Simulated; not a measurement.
A relaxed cell of FeCo3 is given with its symmetry left out. The cell was found from a structure generator's guess, not taken from experiment.

Theory: DFT PBE, scalar-relativistic, plane waves, PAW. Cutoff 420 eV, Γ-centred mesh, Gaussian smearing, collinear spin.

```yaml
crystal:
  lattice:
    - [2.49643, 0.00000, 0.00000]
    - [-1.24821, 2.16197, 0.00000]
    - [0.00000, 0.00000, 8.21749]
  atoms:
    - { symbol: Fe, position: [0.33333, 0.66667, 0.00000] }
    - { symbol: Co, position: [0.33333, 0.66667, 0.50000] }
    - { symbol: Co, position: [0.66667, 0.33333, 0.25559] }
    - { symbol: Co, position: [0.66667, 0.33333, 0.74441] }
```

The zero of energy is the elements' standard structures at the same level; no fitted shifts are applied.

Question: Find its symmetry and describe it.

Answer: P-6m2 (No. 187), with Fe and Co ordered on hcp sites. Conventional cell: a = 2.496 Å, c = 8.217 Å. Around Fe lie 6 Fe at 2.50 Å and 6 Co at 2.55 Å; Co on a site of symmetry -6m2 has 12 Co at 2.47–2.50 Å; Co on a site of symmetry 3m has 9 Co at 2.47–2.50 Å and 3 Fe at 2.55 Å.

Question: How far does it lie from the elements in energy?

Answer: +0.05 eV/atom. A positive value: parting into the elements would lower its energy.

Question: Is it a metal?

Answer: Yes, bands cross the Fermi level on the 24×24×6 mesh.

Question: Which magnetic moments does it keep?

Answer: 1.81 μB per atom net, the space between the atoms included; by site: Fe 2.4; Co 1.7 (×3) μB.

The last run used collinear spin, a 24×24×6 mesh (in the run's order of axes) for its 4-atom cell and Gaussian smearing of 0.10 eV. Another magnetic order may lie lower. Symmetry constrained the relaxation, so the result can be a saddle point.

Wall time of the runs with 4 atoms in the input, where recorded: PBE single point, 12 s; PBE cell relaxation (2 runs), 50 s to 4.2 min each. They ran on 4 threads of Intel Xeon at 2.7 GHz. Launch command: `dft run input.yaml --threads 4 --pin off --max-ram 8192MiB --backend cpu --events-out ev --progress --plain --runs-dir out`. This isn't a like-for-like benchmark. The hosts were shared, and the program was a development build.
